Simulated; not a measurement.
**Course of a relaxation: GaN**

The cell of GaN is invented: 4-connected net, two elements alternating (P1, No. 1). The dimensions are guesses.

```xyz
4
Lattice="3.2023 0.0000 0.0000 -0.6089 3.1439 0.0000 -0.3674 -0.4454 3.2755" Properties=species:S:1:pos:R:3 pbc="T T T"
Ga    2.8680   -0.0985    1.6377
Ga    0.7607    1.5891    2.9993
N    -0.4583    3.0197    0.0000
N     1.5992    1.2717    1.3616
```

The calculation used DFT PBE, scalar-relativistic, plane waves, PAW. Cutoff 420 eV, Gaussian smearing, Γ-centred meshes. Cell and atoms relax first on a coarse mesh and then on a converged one. In between, the cell is made exact in the group found at 0.06 Å. The steps can't lower the symmetry of their start. No spin polarisation.

Steps on the 6×6×6 mesh (4 atoms, 23 steps). The free energy counts from the last step; some steps are skipped; the plane-wave basis is renewed at times, which shifts energy and pressure.

| step | ΔF (meV/atom) | V (Å³/atom) | P (GPa) | largest force component (eV/Å) |
| --- | --- | --- | --- | --- |
| 1 | 1565.1 | 8.24 | 106.31 | 2.932 |
| 3 | 752.3 | 9.60 | 33.39 | 1.329 |
| 4 | 568.8 | 10.14 | 14.00 | 0.799 |
| 6 | 474.9 | 10.36 | 2.96 | 0.436 |
| 8 | 367.2 | 11.00 | -3.84 | 0.886 |
| 9 | 291.4 | 11.06 | -2.41 | 0.477 |
| 11 | 297.3 | 10.71 | 6.82 | 1.254 |
| 13 | 258.9 | 10.95 | 0.02 | 0.001 |
| 15 | 89.4 | 11.25 | 5.94 | 0.059 |
| 16 | 53.2 | 11.49 | 2.73 | 0.053 |
| 18 | 17.0 | 11.69 | 0.00 | 0.016 |
| 20 | 2.3 | 11.69 | 0.97 | 0.002 |
| 21 | 0.5 | 11.79 | -0.41 | 0.000 |
| 23 | 0.0 | 11.76 | 0.03 | 0.001 |

The relaxed structure, after a last relaxation on the converged mesh:

```cif
data_structure
_symmetry_space_group_name_H-M 'F-43m'
_symmetry_Int_Tables_number 216
_cell_length_a 4.5481
_cell_length_b 4.5481
_cell_length_c 4.5481
_cell_angle_alpha 90.000
_cell_angle_beta 90.000
_cell_angle_gamma 90.000
_cell_volume 94.08
loop_
_atom_site_label
_atom_site_type_symbol
_atom_site_symmetry_multiplicity
_atom_site_Wyckoff_symbol
_atom_site_fract_x
_atom_site_fract_y
_atom_site_fract_z
_atom_site_occupancy
Ga1 Ga 4 c 0.25000 0.25000 0.25000 1
N1 N 4 a 0.00000 0.00000 0.00000 1
```

The symmetry goes from P1 (No. 1) to F-43m (No. 216), and the primitive cell from 4 to 2 atoms. The end has the zinc blende type. The volume per atom grows by 42.6 %, from 8.2 to 11.8 Å³. The shortest distance goes from 1.71 Å (Ga–N) to 1.97 Å (Ga–N). The energy falls by about 1.6 eV/atom (the start's value is from the coarse mesh). The end is written in a standard setting, so origin, axes and order of atoms can differ from the start's. Ga is surrounded by 4 N at 1.97 Å; N has 4 Ga at 1.97 Å.

```
Volume per atom                             : 11.76 Å³
Density                                     : 5.91 g/cm³
Formation energy                            : −0.437 eV/atom
Gap on the 10×10×10 mesh of the 2-atom cell : 1.54 eV
```

Energies over the elements count from the elements' standard structures at the same level (N₂ as a molecule), with no fitted energy shifts.

The last run used Gaussian smearing of 0.02 eV. Kohn–Sham gaps at this level usually fall short of measured ones. Symmetry constrained the relaxation, so the result can be a saddle point. In all, the 3 runs took 4 min on 1 thread of Arm Neoverse V2 (shared host).
